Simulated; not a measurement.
All numbers below come from DFT PBE, scalar-relativistic, plane waves, PAW. Each cell gets a short relaxation within its symmetry: 420 eV, a coarse mesh through Γ, smearing of 0.2 eV, at most 16 steps to 0.08 eV/Å and 0.8 GPa. Magnetic atoms start with parallel moments. Energies are free energies per atom, good to about 0.1 eV/atom between metallic cells, end volumes are rough, and groups of ends are read at 0.1 Å.

Two trial cells of MnSiO, not yet relaxed:

A.

```xyz
3
Lattice="3.6227 0.0000 0.0000 -1.8113 3.1373 0.0000 0.0000 0.0000 3.9162" Properties=species:S:1:pos:R:3 pbc="T T T"
Mn    1.8113    1.0458    1.7924
Si    0.0000    2.0916    2.0973
O     0.0000    0.0000    0.0264
```

B.

```xyz
6
Lattice="3.8686 0.0000 0.0000 -1.9343 3.3503 0.0000 0.0000 0.0000 5.7172" Properties=species:S:1:pos:R:3 pbc="T T T"
Mn    0.0000    2.2336    0.0000
Mn    1.9343    1.1168    0.0000
Si    0.0000    2.2336    2.8586
Si    1.9343    1.1168    2.8586
O     0.0000    0.0000    4.9025
O     0.0000    0.0000    0.8147
```

Problem. Which is lower as given, and which after relaxing?

Solution. As given, B is lower by 0.27 eV/atom. Relaxed, A is lower by 0.76 eV/atom, so the order turns round. A goes from P3m1 at 14.8 Å³/atom to P-6m2 at 11.1 Å³/atom and gains 1.21 eV/atom. B goes from P6/mmm at 12.4 Å³/atom to P6/mmm at 11.8 Å³/atom and gains 0.18 eV/atom. The closest pair in A goes from Mn–Si at 2.11 Å to Mn–O at 2.09 Å. The closest pair in B goes from O–O at 1.63 Å to Mn–Mn and Si–Si at 2.19 Å. At the end: the shortest distance is 2.09 Å (Mn–O) in A and 2.19 Å (Mn–Mn and Si–Si) in B. B holds Si–Si nets (shortest 2.19 Å); in A the shortest Si–Si distance is 2.94 Å. The lowest end among all the guesses of this search lies 0.63 eV/atom under the better of the two.

No Hubbard U is applied to the 3d shell of Mn. Other magnetic orders may lie lower.

Timing: of two of the runs behind this (PBE cell relaxation; inputs of 3 to 6 atoms), the shorter took 76 s of wall time and the longer 2 min, on one thread of Intel Xeon at 2.7 GHz. Launch command: `dft run input.yaml --threads 1 --pin off --max-ram 2560MiB --backend cpu --events-out ev --progress --plain --runs-dir out`. The hosts were shared, and the program was a development build.
